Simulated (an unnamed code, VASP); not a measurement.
**BAs: VASP beside the unnamed code**

```xyz
6
Lattice="3.3714 0.0000 0.0000 -1.6857 2.9197 0.0000 0.0000 0.0000 8.2579" Properties=species:S:1:pos:R:3 pbc="T T T"
B     0.0000    0.0000    0.0000
B     0.0000    1.9465    2.7526
B     1.6857    0.9732    5.5053
As    0.0000    0.0000    2.0645
As    0.0000    1.9465    4.8171
As    1.6857    0.9732    7.5697
```

Alike in both runs: functional PBEsol; k mesh 9 × 9 × 4; occupations gaussian, width 0.02 eV; no spin polarisation.

The unnamed code relaxed the structure, and its values are those at the end. VASP's run is a single point on that final structure, the one shown.

|  | VASP | unnamed code |
| --- | --- | --- |
| version | VASP 6.6.1 | unnamed code |
| potentials or method | VASP PAW PBE potentials, release 64 (B, As) | scalar-relativistic, plane waves, PAW |
| plane-wave cutoff (eV) | 520 | 420 |
| valence electrons in the cell | 24 | 54 |

The unnamed code gave:

- gap on the k mesh at the Fermi level (eV): 1.20
- least direct gap on the mesh (eV): 2.64
- pressure (GPa): 0.0

Q: Estimate VASP's values.

A: gap on the k mesh at the Fermi level (eV): 1.19; least direct gap on the mesh (eV): 2.64; pressure (GPa): 0.9.

The functional is the same, so the differences come from potentials, cutoffs and numerics. The two sets of potentials don't hold the same shells in valence.

Caveats: the PAW data sets were made with another functional, which shifts forces and pressure a little (VASP); an odd mesh through Γ misses points on the zone boundary, where band edges often lie.
